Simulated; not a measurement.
Space group P4/nmm:1 (No. 129). a = 3.694 Å, b = 3.694 Å, c = 11.472 Å, α = 90.00°, β = 90.00°, γ = 90.00°
| atom | site | symmetry | x | y | z |
| --- | --- | --- | --- | --- | --- |
| Be | 2a | -4m2 | 0.5000 | 0.5000 | 0.0000 |
| Se | 2c | 4mm | 0.5000 | 0.0000 | 0.8838 |
| Se | 2b | -4m2 | 0.5000 | 0.5000 | 0.5000 |

Equation of state of this BeSe2 structure (not necessarily the ground state), with shape and atoms relaxed at each volume where symmetry leaves them free. It has no gap at any of these volumes. The calculation used an electronic-structure code, DFT PBE, scalar-relativistic, plane waves, PAW.

Settings: cutoff 420 eV, Γ-centred mesh 8×8×4 on the computed 6-atom cell, Gaussian smearing of 0.10 eV; no spin polarisation.

| V (Å³/atom) | E − E(largest V) (meV/atom) | P (GPa) |
| --- | --- | --- |
| 22.960 | 5.44 | 0.84 |
| 23.743 | 2.30 | 0.47 |
| 24.526 | 0.58 | 0.24 |
| 25.308 | -0.25 | 0.10 |
| 26.091 | -0.54 | 0.01 |
| 26.874 | -0.53 | -0.02 |
| 27.657 | -0.35 | -0.04 |
| 28.700 | 0.00 | -0.05 |

Task: Fit a third-order Birch–Murnaghan equation, E = E0 + (9V0B0/16)·[(x − 1)³B0' + (x − 1)²(6 − 4x)] with x = (V0/V)^(2/3), to E(V).

Result: V0 = 26.29 Å³/atom, B0 = 2 GPa, B0' = 22.2. B0' is unusual or poorly fixed by this range.

The cell holds layers, chains or molecules and no dispersion correction was added, so their binding is poorly described.

The slope of the tabulated pressures gives B = 1 GPa at V0, so the fit is only rough here.

The cell was found from a proposed guess, not taken from experiment.

Of two of the runs behind this (PBE cell relaxation; inputs of 6 atoms), the shorter took 22 s of wall time and the longer 34 s, on one thread of AMD EPYC 7R43 (Zen 3). Launch command: `dft run input.yaml --threads 1 --pin off --max-ram 2560MiB --backend cpu --events-out ev --progress --plain --runs-dir out`. The hosts were shared, and the program was a development build.
